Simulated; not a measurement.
**LuTe: competing structure types**

All numbers are results of PBE, scalar-relativistic (spin polarisation where moments were expected) in a plane-wave PAW code at 420 eV, Gaussian smearing of 0.05 eV, not measurements.

3 relaxed cells of LuTe are compared, each from another structure type and at zero pressure. Energies are at 0 K and, with meshes that differ between cells, good to about 5 meV/atom.

Which of these relaxed cells lies lowest?
A. Space group Fm-3m. The conventional cell has a = 6.046 Å, b = 6.046 Å, c = 6.046 Å, α = 90.00°, β = 90.00°, γ = 90.00°. Around Lu (atom 1) lie 6 Te at 3.02 Å. Te (atom 2) is surrounded by 6 Lu at 3.02 Å.
B. Space group Pm-3m. Conventional cell: a = 3.729 Å, b = 3.729 Å, c = 3.729 Å, α = 90.00°, β = 90.00°, γ = 90.00°. Lu (atom 1) is surrounded by 8 Te at 3.23 Å. Around Te (atom 2) lie 8 Lu at 3.23 Å.
C. Space group F-43m. The conventional cell has a = 6.727 Å, b = 6.727 Å, c = 6.727 Å, α = 90.00°, β = 90.00°, γ = 90.00°. Lu (atom 1) is surrounded by 4 Te at 2.91 Å. Te (atom 2) is surrounded by 4 Lu at 2.91 Å.

A. It is the rocksalt start (final group Fm-3m); the next lies 96 meV/atom higher.

| start | final group | ΔE (meV/atom) | V (Å³/atom) | gap (eV) | B0 (GPa) | unlike neighbours of Lu | their mean distance (Å) |
| --- | --- | --- | --- | --- | --- | --- | --- |
| rocksalt | Fm-3m | 0 | 27.63 | metal | 64 | 6 | 3.02 |
| CsCl-type | Pm-3m | 96 | 25.92 | metal | 65 | 8 | 3.23 |
| zincblende | F-43m | 363 | 38.05 | metal | 41 | 4 | 2.91 |

Unlike neighbours are counted within 20 % of the shortest unlike distance from the first Lu site.

The lowest is the rocksalt start (final group Fm-3m), 96 meV/atom under the CsCl-type start (final group Pm-3m); for scale, kT at 300 K is 26 meV. The bonds lengthen as the coordination of Lu rises (2.91 Å with 4 neighbours, 3.02 Å with 6 neighbours, 3.23 Å with 8 neighbours), since the same electrons are shared among more bonds, and yet the volume falls (38.1, 27.6, 25.9 Å³/atom), because higher coordination packs the atoms more densely.

Pressure favours denser forms. At roughly what pressure would one of these overtake the lowest?

The CsCl-type start (final group Pm-3m). Enthalpies E + PV meet where P = ΔE/ΔV = 0.096 eV / (27.63 − 25.92) Å³ × 160.2 GPa Å³/eV ≈ 9 GPa. This takes both volumes at zero pressure; it is 14 % of the lower form's bulk modulus, so compression shifts it somewhat. A structure not listed may step in earlier.

Only the structures tried are compared; a structure that wasn't tried may lie lower. Spin–orbit coupling is left out, which matters for the heaviest elements here.

All runs used the PAW datasets of the set soft_2.

Run times: 24 of the runs behind this (PBE single point; inputs of 2 atoms) took 1.1 to 34 s of wall time each (median 2.8 s), on 2 threads of Arm Neoverse V2 or Intel Xeon 6975P-C (Granite Rapids). Launch command of the longest: `dft run input.yaml --threads 2 --pin off --max-ram 2662MiB --backend cpu --events-out ev --progress --plain --runs-dir out`. The hosts were shared with other jobs. The program was a development build.
